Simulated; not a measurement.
All numbers below come from an electronic-structure code, DFT PBE, scalar-relativistic, plane waves, PAW. Cutoff 420 eV, Γ-centred meshes of about 0.25 Å⁻¹ or finer for metals and 0.3 Å⁻¹ for insulators (2π included), Gaussian smearing. No spin polarisation.

All energies are static (0 K, no zero-point motion).

Two forms of GeCl₅ were relaxed alike.

A.

```
Ge Cl
1.0
     7.78275    0.00000    0.00000
    -3.89137    6.74006    0.00000
     0.00000    0.00000    8.64518
Ge Cl
2 10
Direct
  0.33333 0.66667 0.25000
  0.66667 0.33333 0.75000
  0.65741 0.82871 0.25000
  0.17130 0.34259 0.25000
  0.17130 0.82871 0.25000
  0.33333 0.66667 0.51766
  0.33333 0.66667 0.98234
  0.82871 0.65741 0.75000
  0.82871 0.17130 0.75000
  0.34259 0.17130 0.75000
  0.66667 0.33333 0.48234
  0.66667 0.33333 0.01766
```

B.

```
Ge Cl
1.0
     7.93649    0.00000    0.00000
    -3.96824    6.87320    0.00000
     0.00000    0.00000   10.64886
Ge Cl
2 10
Direct
  0.33333 0.66667 0.27686
  0.66667 0.33333 0.72314
  0.00000 0.00000 0.09405
  0.00000 0.00000 0.90595
  0.04008 0.52004 0.20958
  0.47996 0.52004 0.20958
  0.47996 0.95992 0.20958
  0.33333 0.66667 0.47758
  0.52004 0.04008 0.79042
  0.95992 0.47996 0.79042
  0.52004 0.47996 0.79042
  0.66667 0.33333 0.52241
```

Question: Which form is favoured at zero pressure, and by what margin per atom?

Answer: B is lower, by 271 meV/atom. A has space group P6_3/mmc (No. 194), 37.8 Å³/atom and no gap on its mesh; B has space group P-3m1 (No. 164), 48.4 Å³/atom and a gap of 2.87 eV. Counting Cl atoms around Ge (those within 1.25 times the shortest such distance or 1.15 times the sum of covalent radii), A has Ge 5 and B has Ge 4. B holds Cl–Cl pairs (shortest 2.00 Å); in A the shortest Cl–Cl distance is 3.18 Å. In A, around Ge lie 5 Cl at 2.18–2.31 Å; Cl on a site of symmetry mm2 is surrounded by 1 Ge at 2.18 Å; around Cl on a site of symmetry 3m lies 1 Ge at 2.31 Å. In B, Ge is surrounded by 4 Cl at 2.14 Å; Cl on a site of symmetry 3m is surrounded by 1 Cl at 2.00 Å; Cl on a site of symmetry m is surrounded by 1 Ge at 2.14 Å; 1 more site not described. Both come from trial cells of a structure search.

No dispersion correction is applied, so the spacing and binding between layers, chains or molecules are poorly described (P6_3/mmc, P-3m1), and this can change margins and order among such cells. Kohn–Sham gaps at this level usually fall short of measured ones. A magnetic state wasn't ruled out in cells without spin, among them P6_3/mmc. With atoms moved at random, B came back, yet its phonons dip to 12i cm⁻¹, so its stability is open. Other cells relaxed within their symmetry can be saddle points.

Form B is pentavalent in composition only: its distances describe tetrahedral GeCl₄ molecules packed with Cl₂, so germanium remains Ge(IV). The preference for B follows from electron count. Germanium has four valence electrons, and a fifth Ge–Cl bond cannot be supplied by oxidising its filled 3d shell. The trigonal bipyramids in A are therefore one electron short of the closed-shell GeCl₅⁻ ion, which is isoelectronic in valence with PCl₅, and the hole probably lies mainly in chlorine 3p levels. Forming a Cl–Cl bond pairs these electrons, which accounts for both the lower energy and the 2.87 eV gap of B. The longer axial bonds in A, 2.31 Å against 2.18 Å, fit the usual three-centre axial bonding of such a molecule. Its missing gap reflects partly filled levels and needn't mean good conduction, since the hole could localise on weakly coupled molecules. The comparison favours phase-separated bonding within the cell, but doesn't show that B is stable against separation into solid GeCl₄ and Cl₂.

Wall time of the runs, where recorded: PBE cell relaxation (2 runs, 12 atoms), 58 to 73 s each on one thread; PBE phonon run, 14 min on 3 threads. They ran on Arm Neoverse V2. Launch command of the longest: `dft run input.yaml --threads 3 --pin off --max-ram 7680MiB --backend cpu --events-out ev --progress --plain --runs-dir out`. The times give a sense of scale, and aren't a controlled comparison. The hosts were shared, and the program was a development build.
